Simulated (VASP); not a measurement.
# Ta4N3 in VASP: relaxation of the atoms with PBEsol+D3(BJ)

Aim: the relaxation of the atoms of Ta4N3 with PBEsol+D3(BJ).

Everything below comes from runs of VASP 6.6.1. Logs are shortened: lines on timing, memory, paths and dates and some standing lists are left out, and cuts for length are marked.

### Step 1. The structure

The cell holds a slab with vacuum, 7 atoms: a = 2.909 Å, b = 2.909 Å, c = 30.398 Å, α = 90.00°, β = 90.00°, γ = 120.00°.

The cell was built by a generator and needn't be a form met in nature.

### Step 2. Relaxation of the atoms, PBEsol+D3(BJ)

Input file INCAR:

```
PREC = Accurate
ENCUT = 520
EDIFF = 1E-6
ISMEAR = 1
SIGMA = 0.1
LREAL = False
LASPH = True
NELM = 120
ALGO = Normal
ISIF = 2
LWAVE = False
LCHARG = False
LDIPOL = True
IDIPOL = 3
DIPOL = 0.5 0.5 0.500
GGA = PS
IVDW = 12
IBRION = 2
NSW = 90
EDIFFG = -0.02
KPAR = 2
```

Input file KPOINTS:

```
regular mesh
0
Gamma
  13 13 1
```

Input file POSCAR:

```
Ta4N3
1.0
    2.9092759800      0.0000000000      0.0000000000
   -1.4546379900      2.5195068800      0.0000000000
    0.0000000000      0.0000000000     30.3978581400
Ta N
4 3
Selective dynamics
Direct
    0.0000000000      0.0000000000      0.3593798800  F F F
    0.0000000000      0.0000000000      0.4531266300  T T T
    0.0000000000      0.0000000000      0.5468733700  T T T
    0.0000000000      0.0000000000      0.6406201200  T T T
    0.3333330000      0.6666670000      0.4062532500  T T T
    0.3333330000      0.6666670000      0.5000000000  T T T
    0.3333330000      0.6666670000      0.5937467500  T T T
```

Potentials or basis: VASP PAW PBE potentials, release 64 (Ta_pv, N).

Command:

```bash
> cat potpaw_PBE.64/Ta_pv/POTCAR potpaw_PBE.64/N/POTCAR > POTCAR
> mpirun -np 2 vasp_std > vasp.out
```

OUTCAR:

```text
PREC = Accurate
   ENCUT = 520
   EDIFF = 1E-6
   ISMEAR = 1
   LREAL = False
   LASPH = True
   NELM = 120
   ISIF = 2
   GGA = PS
   IVDW = 12
   IBRION = 2
   NSW = 90
   EDIFFG = -0.02
 IVDW          = 12

 ion  position               nearest neighbor table
   1  0.000  0.000  0.359-   5 2.20   5 2.20   5 2.20   2 2.85
   2  0.000  0.000  0.453-   6 2.20   5 2.20   6 2.20   6 2.20   5 2.20   5 2.20   3 2.85   1 2.85

   3  0.000  0.000  0.547-   6 2.20   7 2.20   6 2.20   6 2.20   7 2.20   7 2.20   2 2.85   4 2.85

   4  0.000  0.000  0.641-   7 2.20   7 2.20   7 2.20   3 2.85
   5  0.333  0.667  0.406-   1 2.20   2 2.20   1 2.20   1 2.20   2 2.20   2 2.20
   6  0.333  0.667  0.500-   2 2.20   3 2.20   2 2.20   3 2.20   2 2.20   3 2.20
   7  0.333  0.667  0.594-   4 2.20   3 2.20   4 2.20   4 2.20   3 2.20   3 2.20

  LATTYP: Found a hexagonal cell.
 ALAT       =     2.9092759800
 C/A-ratio  =    10.4485990153

  Lattice vectors:

 A1 = (   2.9092759800,   0.0000000000,   0.0000000000)
 A2 = (  -1.4546379900,   2.5195068800,   0.0000000000)
 A3 = (   0.0000000000,   0.0000000000,  30.3978581400)

Analysis of symmetry for initial positions (statically):
=====================================================================
 Subroutine PRICEL returns:
 Original cell was already a primitive cell.

 Routine SETGRP: Setting up the symmetry group for a
 hexagonal supercell.

 Subroutine GETGRP returns: Found 12 space group operations
 (whereof 12 operations were pure point group operations)
 out of a pool of 24 trial point group operations.

The static configuration has the point symmetry D_3h.

Analysis of symmetry for dynamics (positions and initial velocities):
=====================================================================
 Subroutine PRICEL returns:
 Original cell was already a primitive cell.

 Routine SETGRP: Setting up the symmetry group for a
 hexagonal supercell.

 Subroutine GETGRP returns: Found 12 space group operations
 (whereof 12 operations were pure point group operations)
 out of a pool of 24 trial point group operations.

The dynamic configuration has the point symmetry D_3h.

Analysis of constrained symmetry for selective dynamics:
=====================================================================
 Subroutine PRICEL returns:
 Original cell was already a primitive cell.

 Routine SETGRP: Setting up the symmetry group for a
 hexagonal supercell.

 Subroutine GETGRP returns: Found  6 space group operations
 (whereof  6 operations were pure point group operations)
 out of a pool of 24 trial point group operations.

The constrained configuration has the point symmetry C_3v.

 Subroutine INISYM returns: Found  6 space group operations
 (whereof  6 operations are pure point group operations),
 and found     1 'primitive' translations

----------------------------------------------------------------------------------------

                                     Primitive cell

  volume of cell :     222.8145

  direct lattice vectors                    reciprocal lattice vectors
     2.909275980  0.000000000  0.000000000     0.343728133  0.198451532  0.000000000
    -1.454637990  2.519506880  0.000000000     0.000000000  0.396903064  0.000000000
     0.000000000  0.000000000 30.397858140     0.000000000  0.000000000  0.032897055

  length of vectors
     2.909275980  2.909275958 30.397858140     0.396903061  0.396903064  0.032897055

  position of ions in fractional coordinates (direct lattice)
     0.000000000  0.000000000  0.359379880
     0.000000000  0.000000000  0.453126630
     0.000000000  0.000000000  0.546873370
     0.000000000  0.000000000  0.640620120
     0.333333000  0.666667000  0.406253250
     0.333333000  0.666667000  0.500000000
     0.333333000  0.666667000  0.593746750

  ion indices of the primitive-cell ions
   primitive index   ion index
                 1           1
                 2           2
                 3           3
                 4           4
                 5           5
                 6           6
                 7           7

----------------------------------------------------------------------------------------

 KPOINTS: regular mesh

Automatic generation of k-mesh.
 Grid dimensions read from file:
 generate k-points for:   13   13    1

 Generating k-lattice:

  Cartesian coordinates                     Fractional coordinates (reciprocal lattice)
     0.026440626  0.015265502  0.000000000     0.076923077  0.000000000  0.000000000
     0.000000000  0.030531005  0.000000000     0.000000000  0.076923077  0.000000000
     0.000000000  0.000000000  0.032897055     0.000000000  0.000000000  1.000000000

  Length of vectors
     0.030531005  0.030531005  0.032897055

  Shift w.r.t. Gamma in fractional coordinates (k-lattice)
     0.000000000  0.000000000  0.000000000

 Subroutine IBZKPT returns following result:
 ===========================================

 Found     21 irreducible k-points:

 Following reciprocal coordinates:
            Coordinates               Weight
  0.000000  0.000000  0.000000      1.000000
  0.076923 -0.000000  0.000000      6.000000
  0.153846  0.000000  0.000000      6.000000
  0.230769 -0.000000  0.000000      6.000000
  0.307692  0.000000  0.000000      6.000000
  0.384615  0.000000  0.000000      6.000000
[... 13 lines left out ...]
  0.384615  0.230769  0.000000      6.000000
  0.307692  0.307692  0.000000      6.000000
   k-points           NKPTS =     21   k-points in BZ     NKDIM =     21   number of bands    NBANDS=     35
   number of dos      NEDOS =    301   number of ions     NIONS =      7
   total plane-waves  NPLWV = 138240
   dimension x,y,z NGX =    24 NGY =   24 NGZ =  240
   dimension x,y,z NGXF=    48 NGYF=   48 NGZF=  480
   ions per type =               4   3
   NGX,Y,Z   is equivalent  to a cutoff of  13.71, 13.71, 13.13 a.u.
   NGXF,Y,Z  is equivalent  to a cutoff of  27.43, 27.43, 26.25 a.u.
 SYSTEM =  unknown system
   PREC   = accura    normal or accurate (medium, high low for compatibility)
   ISTART =      0    job   : 0-new  1-cont  2-samecut
   ICHARG =      2    charge: 1-file 2-atom 10-const
   ISPIN  =      1    spin polarized calculation?
   LNONCOLLINEAR =      F non collinear calculations
   LSORBIT =      F    spin-orbit coupling
   LASPH  =      T    aspherical Exc in radial PAW
   ENCUT  =  520.0 eV  38.22 Ry    6.18 a.u.   5.41  5.41 56.52*2*pi/ulx,y,z
   NELM   =    120;   NELMIN=  2; NELMDL= -5     # of ELM steps
   EDIFF  = 0.1E-05   stopping-criterion for ELM
   LREAL  =      F    real-space projection
   EDIFFG = -.2E-01   stopping-criterion for IOM
   NSW    =     90    number of steps for IOM
   IBRION =      2    ionic relax: 0-MD 1-quasi-New 2-CG
   NFREE  =      1    steps in history (QN), initial steepest desc. (CG)
   ISIF   =      2    stress and relaxation
   ISYM   =      2    0-nonsym 1-usesym 2-fastsym
   POTIM  = 0.5000    time-step for ionic-motion
   TEBEG  =    0.0;   TEEND  =   0.0 temperature during run
   PSTRESS=    0.0 pullay stress
   NELECT =      59.0000    total number of electrons
   NUPDOWN=      -1.0000    fix difference up-down
   EMIN   =  10.00;   EMAX   =-10.00  energy-range for DOS
   EFERMI =   0.00;   METHOD = LEGACY
   ISMEAR =     1;   SIGMA  =   0.10  broadening in eV -4-tet -1-fermi 0-gaus
   EFERMI_NEDOS =   21; number of points for ismear=-14 and -15
   IALGO  =     38    algorithm
   IMIX   =      4    mixing-type and parameters
     AMIX     =   0.40;   BMIX     =  1.00
     AMIX_MAG =   1.60;   BMIX_MAG =  1.00
  volume/ion in A,a.u.               =      31.83       214.80
  Fermi-wavevector in a.u.,A,eV,Ry     =   1.051262  1.986597 15.036507  1.105152
  Thomas-Fermi vector in A             =   2.186298
   LORBIT       =      0    0 simple, 1 ext, 2 COOP (PROOUT), +10 PAW based schemes
   GGA     = PS    functional components
   LHFCALC =     F    Hartree Fock is set to
   AEXX    =    0.0000 exact exchange contribution
   IVDW    =    12    specifies the selected vdW correction
   LEPSILON=     F    determine dielectric tensor
   LRPA    =     F    only Hartree local field effects (RPA)
 conjugate gradient relaxation of ions
 non-spin polarized calculation
 Methfessel and Paxton  Order N= 1 SIGMA  =   0.10
  energy-cutoff  :      520.00
  volume of cell :      222.81
 maximum number of plane-waves:      6125
 NGX is ok and might be reduce to    24
   NGX = 11   NGY = 11   NGZ =113

--------------------------------------- Ionic step        1  -------------------------------------------

 number of electron      59.0000007 magnetization

 Free energy of the ion-electron system (eV)
  ---------------------------------------------------
  ext. energy  EPLUGINS =         0.00000000
  ---------------------------------------------------
  free energy    TOTEN  =       -80.82867129 eV

  energy without entropy =      -80.82975044  energy(sigma->0) =      -80.82903101

------------------------ aborting loop because EDIFF is reached ----------------------------------------

 Edisp (eV)   -2.66271

 E8    (eV) :    -1.8993

  FORCE on cell =-STRESS in cart. coord.  units (eV):
  Direction    XX          YY          ZZ          XY          YZ          ZX
  --------------------------------------------------------------------------------------
  -------------------------------------------------------------------------------------
  Total      -3.99461    -3.99461     1.32144     0.00000     0.00000     0.00000
  in kB     -28.72380   -28.72380     9.50197     0.00000     0.00000     0.00000
  external pressure =      -15.98 kB  Pullay stress =        0.00 kB
[... 112 lines left out ...]
  FREE ENERGIE OF THE ION-ELECTRON SYSTEM (eV)
  ---------------------------------------------------
  free  energy   TOTEN  =       -83.4989843582 eV

  energy  without entropy=      -83.5001373388  energy(sigma->0) =      -83.49936869

[... ionic steps 4 to 11 ...]

--------------------------------------- Ionic step       12  -------------------------------------------

 number of electron      59.0000004 magnetization

------------------------ aborting loop because EDIFF is reached ----------------------------------------

 Edisp (eV)   -2.65700

 E8    (eV) :    -1.8950
[... 75 lines left out ...]
  FREE ENERGIE OF THE ION-ELECTRON SYSTEM (eV)
  ---------------------------------------------------
  free  energy   TOTEN  =       -83.5016542774 eV

  energy  without entropy=      -83.5027218837  energy(sigma->0) =      -83.50201015

 dipolmoment           0.000000      0.000000     -0.000868 electrons x Angstroem

--------------------------------------- Ionic step       14  -------------------------------------------

 number of electron      59.0000003 magnetization

 dipolmoment           0.000000      0.000000      0.000038 electrons x Angstroem

 Free energy of the ion-electron system (eV)
  ---------------------------------------------------
  ext. energy  EPLUGINS =         0.00000000
  ---------------------------------------------------
  free energy    TOTEN  =       -80.84538666 eV

  energy without entropy =      -80.84646364  energy(sigma->0) =      -80.84574565

 E-fermi :  -0.3996     XC(G=0):  -5.5787

 val. band max:       -0.4055964517   @ k =   0.0769  -0.0000   0.0000
 cond. band min:      -0.3706395953   @ k =   0.3846   0.2308   0.0000
 fundamental gap:      0.0349568564
 Fermi energy:        -0.3995986180

 k-point     1 :       0.0000    0.0000    0.0000
  band No.  band energies     occupation
      1     -35.8704      2.00000
      2     -35.5090      2.00000
      3     -35.1065      2.00000
      4     -34.9726      2.00000
      5     -34.7199      2.00000
      6     -34.7199      2.00000
[... 787 lines left out ...]
     34       2.0745      0.00000
     35       2.9467      0.00000

------------------------ aborting loop because EDIFF is reached ----------------------------------------

 vacuum level on the upper side and lower side of the slab       (xc-potential included)        -0.010        -0.010

 Edisp (eV)   -2.65628

 E8    (eV) :    -1.8944

  FORCE on cell =-STRESS in cart. coord.  units (eV):
  Direction    XX          YY          ZZ          XY          YZ          ZX
  --------------------------------------------------------------------------------------
  -------------------------------------------------------------------------------------
  Total      -4.17959    -4.17959    -0.04997     0.00000     0.00000     0.00000
  in kB     -30.05392   -30.05392    -0.35935     0.00000     0.00000     0.00000
  external pressure =      -20.16 kB  Pullay stress =        0.00 kB
[... 22 lines left out ...]
  FREE ENERGIE OF THE ION-ELECTRON SYSTEM (eV)
  ---------------------------------------------------
  free  energy   TOTEN  =       -83.5016655016 eV

  energy  without entropy=      -83.5027424866  energy(sigma->0) =      -83.50202450

 reached required accuracy - stopping structural energy minimisation

 vacuum level on the upper side and lower side of the slab         4.735         4.734
```

Wall time 16 min (2 MPI ranks of Intel Xeon Platinum 8488C (Sapphire Rapids), shared host); peak memory 0.46 GiB.

What came out:

* Free energy: -83.5017 eV
* Energy gained by relaxing: 1.5 meV/atom
* Ionic steps: 14
* Band gap on the k mesh: none (metal or under the smearing width)
* Dispersion energy per atom: -0.379 eV

The path:
```tsv
step	energy change (eV)	largest force (eV/Å)	pressure (GPa)
1	0.0000	0.3539	-1.60
2	-0.0023	0.5851	-1.72
3	-0.0076	0.2784	-1.68
4	-0.0087	0.1726	-1.77
5	-0.0088	0.1893	-1.75
6	-0.0091	0.1446	-1.76
7	-0.0092	0.0892	-1.76
8	-0.0095	0.0741	-1.79
9	-0.0097	0.0751	-1.84
10	-0.0099	0.0513	-1.87
11	-0.0101	0.0340	-1.95
12	-0.0102	0.0217	-1.97
13	-0.0103	0.0277	-2.01
14	-0.0103	0.0133	-2.02
```

Final structure:
```
CELL_PARAMETERS angstrom
2.90928 0.00000 0.00000
-1.45464 2.51951 0.00000
0.00000 0.00000 30.39786
ATOMIC_POSITIONS crystal
Ta 0.00000 0.00000 0.35938
Ta 0.00000 0.00000 0.45334
Ta 0.00000 0.00000 0.54774
Ta 0.00000 0.00000 0.64172
N 0.33333 0.66667 0.40701
N 0.33333 0.66667 0.50053
N 0.33333 0.66667 0.59409
```

Caveat: the PAW data sets were made with another functional, which shifts forces and pressure a little. Spin-orbit coupling is left out, which matters for the levels of Ta.
